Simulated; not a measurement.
All numbers below come from DFT PBE, scalar-relativistic, plane waves, PAW. Settings: cutoff 420 eV, Γ-centred meshes spaced at most about 0.3 Å⁻¹, and about 0.25 Å⁻¹ or finer for metals (2π included), Gaussian smearing. Collinear spin in cells that started with moments and kept them past the coarse steps, no spin elsewhere.

Temperature and zero-point effects are left out.

Two forms of Al3CoNi2 were relaxed alike.

A. (site moments Co 0.4 μB)

```cif
data_structure
_symmetry_space_group_name_H-M 'P-3m1'
_symmetry_Int_Tables_number 164
_cell_length_a 4.0770
_cell_length_b 4.0770
_cell_length_c 4.9918
_cell_angle_alpha 90.000
_cell_angle_beta 90.000
_cell_angle_gamma 120.000
_cell_volume 71.86
loop_
_atom_site_label
_atom_site_type_symbol
_atom_site_symmetry_multiplicity
_atom_site_Wyckoff_symbol
_atom_site_fract_x
_atom_site_fract_y
_atom_site_fract_z
_atom_site_occupancy
Al1 Al 1 a 0.00000 0.00000 0.00000 1
Al2 Al 2 d 0.33333 0.66667 0.66530 1
Co1 Co 1 b 0.00000 0.00000 0.50000 1
Ni1 Ni 2 d 0.33333 0.66667 0.17091 1
```

B. (site moments under 0.1 μB)

```cif
data_structure
_symmetry_space_group_name_H-M 'P4/mmm'
_symmetry_Int_Tables_number 123
_cell_length_a 2.8524
_cell_length_b 2.8524
_cell_length_c 8.8099
_cell_angle_alpha 90.000
_cell_angle_beta 90.000
_cell_angle_gamma 90.000
_cell_volume 71.68
loop_
_atom_site_label
_atom_site_type_symbol
_atom_site_symmetry_multiplicity
_atom_site_Wyckoff_symbol
_atom_site_fract_x
_atom_site_fract_y
_atom_site_fract_z
_atom_site_occupancy
Al1 Al 2 g 0.00000 0.00000 0.66375 1
Al2 Al 1 a 0.00000 0.00000 0.00000 1
Co1 Co 1 d 0.50000 0.50000 0.50000 1
Ni1 Ni 2 h 0.50000 0.50000 0.83120 1
```

Problem. Which would you expect to be lower, and how large is the difference?

Solution. B is lower, by 17 meV/atom. A has space group P-3m1 (No. 164), 12.0 Å³/atom and no gap on its mesh; B has space group P4/mmm (No. 123), 11.9 Å³/atom and no gap. Counting all near atoms (those within 1.25 times the shortest distance at each site; a plus sign parts nearer from farther groups), A and B both have Al 8+6, Co 8+6, Ni 8+6. Their magnetic states differ too. Both come from invented guesses.

Another magnetic order may lie lower. Cells relaxed within their symmetry can be saddle points.

Of two of the runs behind this (PBE cell relaxation; inputs of 6 atoms), the shorter took 2.4 min of wall time and the longer 2.6 min, on one thread of Intel Xeon 6975P-C (Granite Rapids). Launch command: `dft run input.yaml --threads 1 --pin off --max-ram 2560MiB --backend cpu --events-out ev --progress --plain --runs-dir out`. The hosts were shared, so the times are rough. The program was a development build.
